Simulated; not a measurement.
The elements of this relaxed trial crystal are hidden behind letters.

```
lattice vectors (Å)
  -3.1058    3.1058    6.2128
   3.1058   -3.1058    6.2128
   3.1058    3.1058   -6.2128
fractional positions
X 0.5000 0.5000 0.0000
X 0.2500 0.7500 0.5000
X 0.7500 0.2500 0.5000
Z 0.0000 0.0000 0.0000
Q 0.8740 0.8740 0.4963
Q 0.3778 0.3778 0.5037
Q 0.1260 0.6222 0.0000
Q 0.6222 0.1260 0.0000
```

The calculation used DFT PBE, scalar-relativistic, plane waves, PAW. Settings of the last relaxation (8-atom cell): 420 eV, 8×8×8 k points, Gaussian smearing of 0.01 eV, no spin polarisation.

```
Space group                              : I-42m (No. 121)
Conventional cell                        : a = 6.212 Å, c = 12.426 Å
Volume per atom                          : 29.97 Å³
Density                                  : 5.91 g/cm³
Energy over the elements                 : −0.526 eV/atom
Gap on the 8×8×8 mesh of the 8-atom cell : 0.11 eV
```

Energies are uncorrected and count from the elements' standard states at the same level.

**Question.** X is a d-block element of period 5, Z is a d-block element of period 6 and Q is a p-block element of period 4. Which elements are they?

**Answer.** X = Cd, Z = Hg, Q = Se, so the formula is Cd3HgSe4. Density times volume gives a mean mass of 5.91 × 29.97/1.6605 = 106.7 u per atom, and this set has 106.7 u. Around Cd on a site of symmetry -42m lie 4 Se at 2.68 Å; around Hg lie 4 Se at 2.71 Å; around Se lie 3 Cd at 2.68 Å and 1 Hg at 2.71 Å; 1 more site not described. Other sets within the hints have nearly the same mass, so mass alone doesn't settle it; this one was computed.

Spin–orbit coupling, which can matter for Hg, is left out. Kohn–Sham gaps at this level usually fall short of measured ones. The missing spin–orbit coupling can work the other way here. A structure relaxed within its symmetry needn't be a true minimum.

Wall times with 8 atoms in the input, where recorded: PBE single point, 7 s; PBE cell relaxation, 90 s. They ran on 4 threads of Arm Neoverse V1. Launch command: `dft run input.yaml --threads 4 --pin off --max-ram 8192MiB --backend cpu --events-out ev --progress --plain --runs-dir out`. The times give a sense of scale, and aren't a controlled comparison. The hosts were shared with other jobs. The program was a development build.
